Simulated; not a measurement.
# rocksalt-structured LaSe

Method: PBE with spin–orbit coupling; two-component spinors; PAW, 420 eV, Γ-centred 10×10×10 mesh, 0.05 eV Gaussian smearing; PAW files: the program's generated set soft_2.

```
La Se
1.0
     0.00000    3.05295    3.05295
     3.05295    0.00000    3.05295
     3.05295    3.05295    0.00000
La Se
1 1
Direct
  0.50000 0.50000 0.50000
  0.00000 0.00000 0.00000
```

The start was a prototype's sites filled with these elements; the Crystallography Open Database holds the compound in this structure.

The cell has space group Fm-3m (read at 0.01 Å). In it the stress is 0.00, 0.00, 0.00, 0.00, 0.00, 0.00 GPa and the largest force component 0.000 eV/Å. Each change below starts from this cell, without further relaxation. Stress is in GPa, positive in compression, in the order xx, yy, zz, yz, xz, xy; energies are counted from the cell above and are free energies with the smearing's entropy, which match forces and stress in a metal.

What happens when atom 2 (Se) is moved by 0.12 Å along x?

The energy changes by 41.8 meV per cell, and the force on it along the shift is -0.704 eV/Å (−F/u = 5.87 eV/Å²). Stress: 1.07, 0.01, 0.01, 0.00, 0.00, 0.00.
| atom | Fx (eV/Å) | Fy | Fz |
| --- | --- | --- | --- |
| La1 | 0.704 | 0.000 | 0.000 |
| Se2 | -0.704 | 0.000 | 0.000 |
In a harmonic crystal the energy would rise by −½F·u = ½ × 5.87 × 0.12² eV = 42.3 meV, which matches.

A single strain component, atoms carried along, gave the stress -0.01, 0.01, 0.01, -0.33, 0.00, 0.00. Which component, and about how large?

An engineering strain of 2 % in yz; the energy changes by 1.2 meV per cell.

The rocksalt cell resists both distortions: the Se shift meets a restoring force, and the yz shear raises the energy. Because the force constant is isotropic at a cubic site, the first result covers small relative shifts of the two sublattices in any direction.

The stress of 1.07 GPa along the shift, with almost none across it, is an anharmonic effect. One La–Se contact shortens while the opposite one lengthens, and the steep short-range repulsion outweighs the weakened attraction, so the lattice pushes outward along that axis.

The shear response is soft because this strain changes the angles between nearest-neighbour La–Se contacts but, to first order, not their lengths. Resistance therefore comes largely from electrostatics, more distant neighbours and the angular part of the bonding. Since every atom sits at an inversion centre, uniform strain produces no internal displacement, and relaxing the atoms would not lower this shear stiffness.

Neither test probes phonons away from the zone centre, so full dynamical stability remains open.

Time and hardware: 3 timed runs behind this (inputs of 2 atoms) took 32 to 41 s of wall time each, on 4 threads of AMD EPYC (Zen 3). Launch command: `dft run input.yaml --threads 4 --pin off --max-ram 8192MiB --backend cpu --events-out ev --progress --plain --runs-dir out`. The hosts were shared, and the program was a development build.
